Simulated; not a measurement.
Input

```yaml
crystal:
  lattice:
    - [-2.9822280631, 2.9847345961, 1.6124118905]
    - [2.9847345961, -2.9822280631, 1.6124118905]
    - [2.9817869186, 2.9817869186, -1.6078172785]
  atoms:
    - { symbol: Sn, position: [7.0563e-06, 0.9999929437, 0.0] }
    - { symbol: Sn, position: [0.7499929437, 0.2500070563, 0.5] }
hamiltonian:
  xc: blyp
  pseudopotentials:
    kind: paw
    paw:
      Sn: "pseudopotentials/Sn.paw"
basis:
  ecutwfc: 420
  fft_grid_basis: typed
kpoints:
  mp_grid: { grid: [18, 18, 12], shift: [0, 0, 0] }
magnetization:
  spin_polarized: false
scf:
  occupations: { method: fermi_dirac, width: 0.1 }
output:
  stress: true
```

Terminal output

```
Engine: dft, aarch64-unknown-linux-gnu
Pseudopotentials: kind: paw
Pseudopotential: Sn, paw, valence charge 14, recommended cutoff 420 eV (normal) 
Functional definition: BLYP
  parameter beta = 0.0042
  parameter a = 0.04918
  parameter b = 0.132
  parameter c = 0.2533
  parameter d = 0.349
  exchange = b88_x(beta = beta)
  correlation = lyp_c(a = a, b = b, c = c, d = d)
Crystal: 2 atoms, lattice volume = 57.401 Å³
Basis set: ecut = 420 eV, 1129 PW (Γ), exchange–correlation on 64×64×64 points (8 copies of the dense FFT grid, shifted against one another)
Bands: 18, of which v1, the nominal top of the filled ones, is band 14 counted from 1 (13 counted from 0)
Symmetry: 4 space group operations
Space group: C2/c (ITA 15), of the structure as read, at distance tolerance 3.9e-5 Å
k-points: 1037 of 3888
Non-local potential: Sn, projectors of the file, l = 0: 2, l = 1: 2, l = 2: 2, l = 3: 2
PAW form: soft (Blöchl's): semilocal exchange-correlation on the pseudo side does not see the compensation charge
PAW frozen core: Sn, regenerated for the run's functional, and the local potential with it (the file was generated under x = pbe(κ = 0.804, μ = 0.2195149727645171), c = pbe(β = 0.06672455060314922))
PAW one-centre angular grid: Sn, 590 points (default); XC on 64 Gauss nodes
Initial density: superposition of atomic densities (neutral atoms: chi_scale 0, normalization atom), corrected by the library's trained network
Initial wavefunctions: pseudopotential atomic-orbital guess
Functional: x = b88, c = lyp
SCF iter   1: F=—  HF=-12080.885593 eV  |F-HF|=—  |Δ(HF+E_count)|=         —  Δρ=6.45e-3  dr2=2.04e-2  ethr=1.77e-3  ⟨swp⟩=5.6  Hψ=93240  notcnv=0
SCF iter   2: F=—  HF=-12080.882066 eV  |F-HF|=—  |Δ(HF+E_count)|=   3.53e-3  Δρ=4.15e-3  dr2=9.78e-3  ethr=7.27e-5  ⟨swp⟩=1.3  Hψ=27419  notcnv=0
SCF iter   3: F=—  HF=-12080.880718 eV  |F-HF|=—  |Δ(HF+E_count)|=   1.35e-3  Δρ=1.00e-3  dr2=6.14e-4  ethr=3.49e-5  ⟨swp⟩=2.0  Hψ=22836  notcnv=0
SCF iter   4: F=—  HF=-12080.880923 eV  |F-HF|=—  |Δ(HF+E_count)|=   2.05e-4  Δρ=9.99e-4  dr2=3.37e-4  ethr=2.19e-6  ⟨swp⟩=2.0  Hψ=33321  notcnv=0
SCF iter   5: F=—  HF=-12080.880665 eV  |F-HF|=—  |Δ(HF+E_count)|=   2.58e-4  Δρ=1.60e-4  dr2=1.08e-5  ethr=1.20e-6  ⟨swp⟩=2.0  Hψ=32584  notcnv=0
SCF iter   6: F=—  HF=-12080.880662 eV  |F-HF|=—  |Δ(HF+E_count)|=   2.73e-6  Δρ=3.40e-5  dr2=6.03e-7  ethr=3.86e-8  ⟨swp⟩=2.0  Hψ=33309  notcnv=0
SCF iter   7: F=-12080.880663 eV  HF=-12080.880663 eV  |F-HF|=2.49e-8  |Δ(HF+E_count)|=   8.53e-7  Δρ=7.02e-6  dr2=3.47e-8  ethr=3.57e-10  ⟨swp⟩=5.1  Hψ=68726  notcnv=0
SCF 1 converged in 7 iterations: F = -12080.880663 eV  dr2 = 3.47e-8
SCF converged after 7 iterations
Free energy (F): -12080.880663 eV
Harris-Foulkes:  -12080.880663 eV  (|F-HF|=2.49e-8)
Internal energy: -12080.845001 eV  (E = F + TS)
E sigma→0 (E₀):  -12080.862832 eV
Entropy (-TS):   -0.035662 eV (-17.831 meV/atom)
Fermi energy:    10.351950 eV
--- Per-component energies (eV) ---
  E_band       = -172.978441
  E_kinetic    = 374.797449
  E_local      = -1780.736444  (includes V_loc(G=0)·N_el)
  E_nonlocal   = -66.156254
  E_hartree    = 1094.785850
  E_xc         = -760.524494
  E_vxc        = -188.863592  (∫ρ·V_xc dr)
  E_paw        = -8307.994921  (= ΣΔE_a)
  E_vpaw       = -701.595434  (= ΣTr[D̂ρ^β])
  E_aug_tail   = -0.000001  (compensation charges beyond the density's cutoff)
  E_ewald      = -2634.763630
  E_core_change = -0.252554  (= ΣΔE_core)
  E_smearing   = -0.035662  (= −TS)
  E_closure    = -0.000000  (closes the sum)
  Σ components = -12080.880663   (vs F -12080.880663, Δ=0.00e0)
--- Stress (GPa, compression-positive) ---
        3.591782       0.001021      -0.022266
        0.001021       3.591782      -0.022266
       -0.022266      -0.022266       3.719097
  P = ⅓ Tr σ = 3.6342 GPa (36.342 kbar)
```

Time and hardware: the BLYP equation of state behind this (2 atoms in its input) took 23 s of wall time on 4 threads (processor not recorded). The program was a development build.
